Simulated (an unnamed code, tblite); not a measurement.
## A script for Cd2TeO (GFN1-xTB)

These are simulated results from tblite 0.8.0, not measurements. The cell was built from a prototype and was relaxed with r2SCAN in plane waves (unnamed code). It may be hypothetical. All runs are without spin polarisation.

Space group P3m1 (No. 156), trigonal; conventional cell a = 4.036 Å, c = 6.931 Å, 24.45 Å³ an atom. O has 4 Cd at 2.15–2.37 Å; Te has 4 Cd at 2.75–2.86 Å; Cd has 1 O at 2.15 Å and 3 Te at 2.75 Å; Cd has 3 O at 2.37 Å and 1 Te at 2.86 Å.

tblite solves periodic systems at the zone centre alone, so the script builds a cluster of 3×3×2 conventional cells (72 atoms), which folds in a coarse mesh of k points.

run.py reads:

```python
import json
from ase import Atoms
from ase.build import make_supercell
from ase.units import Bohr, GPa, Hartree
from tblite.interface import Calculator

atoms = Atoms(['O', 'Te', 'Cd', 'Cd'],
              cell=[[4.036273, -0.0, -0.0], [-2.018137, 3.495515, -0.0], [-0.0, -0.0, 6.93096]],
              scaled_positions=[[0.666667, 0.333333, 0.004723], [0.333333, 0.666667, 0.481977], [0.666667, 0.333333, 0.693828], [0.333333, 0.666667, 0.069473]],
              pbc=True)
cluster = make_supercell(atoms, [[3, 0, 0], [0, 3, 0], [0, 0, 2]])
calc = Calculator('GFN1-xTB', cluster.numbers, cluster.positions / Bohr, lattice=cluster.cell[:] / Bohr, periodic=cluster.pbc)
calc.set('temperature', 0.02 / Hartree)
calc.set('max-iter', 150)
res = calc.singlepoint()
levels = res.get('orbital-energies') * Hartree
nv = round(res.get('orbital-occupations').sum() / 2)
cells = len(cluster) // len(atoms)
out = {'energy_per_cell': res.get('energy') * Hartree / cells, 'homo': levels[nv - 1], 'lumo': levels[nv],
       'stress': (-res.get('virial') * Hartree / cluster.get_volume() / GPa).tolist(), 'charges': res.get('charges')[:len(atoms)].tolist(), 'electrons': 2 * nv / cells}
json.dump(out, open('results.json', 'w'))
for key, value in out.items():
    print(key, value)
```

Command: `python run.py`.

Output:

```
------------------------------------------------------------
  cycle        total energy    energy error   density error
------------------------------------------------------------
      1     -171.4216015132  -1.7112638E+02   7.9252793E-01
      2     -159.2816630450   1.2139938E+01   7.2633865E-01
      3     -177.1771538519  -1.7895491E+01   4.7093526E-01
      4     -178.4354935170  -1.2583397E+00   2.7058825E-01
      5     -183.2521404295  -4.8166469E+00   1.2478124E-01
      6     -183.7375768647  -4.8543644E-01   3.4122063E-02
      7     -183.3788387671   3.5873810E-01   9.0061755E-02
      8     -183.7188309978  -3.3999223E-01   4.3231505E-02
      9     -183.7649637109  -4.6132713E-02   2.0096383E-02
     10     -183.7768747438  -1.1911033E-02   6.8030641E-03
     11     -183.7772047003  -3.2995644E-04   5.1207361E-03
     12     -183.7781806245  -9.7592420E-04   3.0029538E-03
     13     -183.7783518880  -1.7126356E-04   2.1766481E-03
     14     -183.7785048857  -1.5299770E-04   8.9234053E-04
     15     -183.7784882831   1.6602650E-05   9.1100441E-04
     16     -183.7785136269  -2.5343875E-05   6.0389406E-04
     17     -183.7785323301  -1.8703149E-05   1.4287112E-04
     18     -183.7785323403  -1.0193844E-08   1.2429264E-04
     19     -183.7785330425  -7.0223410E-07   1.5347939E-05
------------------------------------------------------------

energy_per_cell -277.8260336451142
homo -11.88000729205279
lumo -11.861043130845617
stress [[7.801325573394975, -3.2730527700504e-05, -2.819418912757554e-05], [-3.273052770038561e-05, 7.801290955358372, 1.584700038244686e-05], [-2.819418912747342e-05, 1.5847000382435405e-05, 1.0466344707211481]]
charges [-0.4903875579515695, 0.11921304373854738, 0.14342973302307382, 0.22775811846386806]
electrons 16.0
```

The cycle table is in hartree for the whole cluster, and the lines after it are in eV (the energy for one cell). The printed stress is in GPa and positive in compression, and the pressure is its mean diagonal.

GFN1-xTB gives a level spacing of 0.02 eV, too small to call a gap. On the same cell, plane-wave PBE (unnamed code, 12×12×4 k points and the special points) gives no gap (an overlap of 0.46 eV at the points read) and r2SCAN no gap (an overlap of 0.41 eV at the points read); on shared hosts these took about 21 and 56 core-seconds on the 4-atom cell. Spin-orbit coupling, left out in all these runs, can cut or reorder the gap by tenths of an eV, up to about 1 eV with Pb or Bi.

The same script was run on cells scaled at fixed shape and fractional coordinates:

```json
{"volume (Å³/atom)": "21.51", "energy (meV/atom)": "186.6", "pressure (GPa, positive in compression)": "15.97", "gap (eV)": "0.00"}
{"volume (Å³/atom)": "22.98", "energy (meV/atom)": "69.7", "pressure (GPa, positive in compression)": "9.89", "gap (eV)": "0.00"}
{"volume (Å³/atom)": "24.45", "energy (meV/atom)": "0.0", "pressure (GPa, positive in compression)": "5.55", "gap (eV)": "0.02"}
{"volume (Å³/atom)": "25.91", "energy (meV/atom)": "-35.4", "pressure (GPa, positive in compression)": "2.32", "gap (eV)": "0.02"}
{"volume (Å³/atom)": "27.38", "energy (meV/atom)": "-44.8", "pressure (GPa, positive in compression)": "-0.16", "gap (eV)": "0.01"}
```

A Birch-Murnaghan fit puts the minimum at 27.30 Å³/atom, 11.7 % above the given cell, with a bulk modulus of 39.4 GPa at fixed shape.

xTB was fitted mostly to molecules, and a small cluster samples few k points, so gaps, pressures and kinks along a curve can be far from a solid's.

No spin-orbit coupling is included; it can move band edges with weight on the heavy atoms by tenths of an eV.
